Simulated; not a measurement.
## O started on an Al site in corundum Al2O3, 120 atoms, charge −1

All numbers come from an electronic-structure code (PAW, plane waves, no spin–orbit coupling) at the single k point (¼, ¼, ¼) without its symmetry partners. The atoms were relaxed with PBEsol in a fixed cell; other functionals are single points on those atoms unless said otherwise. The valence top and gap of the host come from its small cell on a dense mesh, with the band extrema sought between the mesh points, lined up by the mean potential, PBEsol gap 6.03 eV, HSE06 gap 7.99 eV. The charge correction uses an assumed dielectric constant of 10.

Cell: a = 9.548 Å, b = 9.548 Å, c = 13.014 Å, α = 90.00°, β = 90.00°, γ = 120.00°.

Nearest atoms after relaxation, from the placed atom (for vacancies from the middle of the vacant sites): O at 1.46 Å, O at 1.88 Å, O at 1.89 Å, O at 2.69 Å, O at 2.69 Å, O at 2.75 Å, O at 2.75 Å, O at 2.80 Å.

Chemical potentials μ are those of reference phases of the elements at zero temperature by the same functional (the usual solids, diamond for C, grey Sn, and the molecules H2, N2, O2, F2, Cl2, Br2 and S8).

| functional | E(defect) − E(host) − Σ nμ + q·E_VBM (eV) | monopole (eV) | alignment (eV) | formation energy at E_F = VBM (eV) | moment (μB) | wall time, shared host |
| --- | --- | --- | --- | --- | --- | --- |
| PBEsol | 12.97 | 0.19 | 0.10 | 13.26 | 0 (no spin) | 14 s on NVIDIA GB200 (relaxation) |

(1) Estimate the formation energy and moment that HSE06 gives on these atoms.

HSE06 one-electron levels near the gap (the ten most localised at most), from the host's valence top, not corrected for the charge's images:

| level (eV) | spin | filling | atoms sharing it | element of the atom with most weight |
| --- | --- | --- | --- | --- |
| -0.17 | both | 2.00 | 32.7 | O |
| -0.14 | both | 2.00 | 36.7 | spread |
| -0.08 | both | 2.00 | 22.5 | O |
| -0.04 | both | 2.00 | 27.5 | O |
| 0.37 | both | 2.00 | 11.6 | O |
| 0.48 | both | 2.00 | 5.6 | O |
| 0.54 | both | 2.00 | 5.0 | O |
| 0.66 | both | 2.00 | 7.3 | O |
| 3.52 | both | 0.00 | 3.5 | O |
| 7.20 | both | 0.00 | 3.0 | O |

All elements are taken at their own reference at once; growth conditions shift these energies, within the limits that competing phases set.

One k point and a cell of this size can leave errors of several tenths of an eV in such numbers.

Answers

(1) 15.80 eV at E_F = VBM (15.51 eV before the monopole term 0.19 eV and the alignment 0.10 eV), moment 0 (no spin).
